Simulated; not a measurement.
# Is this GaSI structure stable?

The cell was found from a structure generator's guess, not taken from experiment.

Method: DFT PBE, scalar-relativistic, plane waves, PAW. Plane waves to 420 eV, a 12×12×6 mesh through Γ for the 3-atom cell and 0.02 eV Gaussian smearing; no spin polarisation.

```xyz
3
Lattice="3.7508 0.0000 0.0000 -1.8754 3.2483 0.0000 0.0000 0.0000 7.3285" Properties=species:S:1:pos:R:3 pbc="T T T"
Ga    1.8754    1.0828    0.2974
S     0.0000    0.0000    1.3901
I     0.0000    2.1655    5.6410
```

Formation energies are uncorrected and refer to the elements' standard structures at the same level.

Question: These tests were run: energy against the elements; phonons on a 2×2×1 q mesh. What do they show?

Answer:

```json
{"test": "energy against the elements", "result": "−0.420 eV/atom"}
{"test": "phonons on a 2×2×1 q mesh", "result": "imaginary modes down to 20i cm⁻¹"}
```

It fails one test: phonons on a 2×2×1 q mesh. So it isn't even a local minimum.

No dispersion correction is applied, so the spacing and binding between layers, chains or molecules are poorly described. These runs have no spin–orbit coupling, which can matter for I. The reference forms of I and S are held partly by dispersion forces, which this level lacks. The run for the phonons used a 12×12×6 k mesh.

Wall time of the runs, where recorded: PBE single point (3 atoms), 1.8 s; PBE cell relaxation (2 runs, 3 atoms), 21 to 67 s each; PBE phonon run, 7.1 min. They ran on one thread of AMD EPYC 9R45 (Zen 5). This isn't a like-for-like benchmark. The hosts were shared, and the program was a development build.
